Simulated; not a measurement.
Method: DFT PBE, scalar-relativistic, plane waves, PAW. All cells share a 420 eV cutoff and Γ-centred k meshes spaced at most about 0.3 Å⁻¹ (about 0.25 or finer for metals, 2π included). No spin polarisation.

Temperature and zero-point effects are left out.

Question: Order these relaxed structures of Ga2Te3O by energy, lowest first, with the energy over the lowest of them.
A.

```xyz
6
Lattice="2.0704 -5.5745 0.0000 2.0704 5.5745 0.0000 0.0000 0.0000 9.0432" Properties=species:S:1:pos:R:3 pbc="T T T"
Ga    2.0704   -3.7784    0.0000
Ga    2.0704    3.7784    0.0000
Te    2.0704    0.0000    1.4071
Te    2.0704    0.0000    7.6361
Te    0.0000    0.0000    4.5216
O     2.0704    0.0000    4.5216
```

B.

```xyz
6
Lattice="5.9241 0.0000 0.0000 -2.9620 5.1304 0.0000 0.0000 0.0000 5.9080" Properties=species:S:1:pos:R:3 pbc="T T T"
Ga    0.0000    3.4203    2.9540
Ga    2.9620    1.7101    2.9540
Te   -1.4810    2.5652    0.0000
Te    2.9620    0.0000    0.0000
Te    1.4810    2.5652    0.0000
O     0.0000    0.0000    2.9540
```

C.

```xyz
6
Lattice="6.0179 0.0000 0.0000 -3.0090 5.2117 0.0000 0.0000 0.0000 5.8886" Properties=species:S:1:pos:R:3 pbc="T T T"
Ga    3.0090    1.7372    2.8322
Ga    0.0000    3.4745    2.8322
Te   -1.5045    2.6058    0.2842
Te    3.0090    0.0000    0.2842
Te    1.5045    2.6058    0.2842
O     0.0000    0.0000    0.3724
```

D.

```xyz
6
Lattice="9.9320 0.0000 0.0000 -4.9660 8.6014 0.0000 0.0000 0.0000 2.8161" Properties=species:S:1:pos:R:3 pbc="T T T"
Ga    0.0000    5.7343    0.0000
Ga    4.9660    2.8671    0.0000
Te    4.9660    0.0000    0.0000
Te   -2.4830    4.3007    0.0000
Te    2.4830    4.3007    0.0000
O     0.0000    0.0000    0.0000
```

Answer: A (0 meV/atom), C (364 meV/atom), B (455 meV/atom), D (681 meV/atom). Forms: A Cmmm; C P6mm; B P6/mmm; D P6/mmm. A holds Te–Te pairs (shortest 2.81 Å); C holds Te–Te nets (shortest 3.01 Å); B holds Te–Te nets (shortest 2.96 Å); D holds Te–Te chains (shortest 2.82 Å). All come from invented guesses. The lowest form computed isn't among them: it has space group P-3m1 (No. 164), 22.9 Å³/atom and lies 131 meV/atom below the best shown.

No dispersion correction is applied, so the spacing and binding between layers, chains or molecules are poorly described (Cmmm, P6mm), and this can change margins and order among such cells. Spin–orbit coupling, which can matter for Te, is left out. O stands nearly free of neighbours here, and without spin polarisation the energy of such atoms comes out too high. Cells relaxed within their symmetry can be saddle points. Some structure types and database cells were kept out of the candidates from the start, so a known form may be missing.
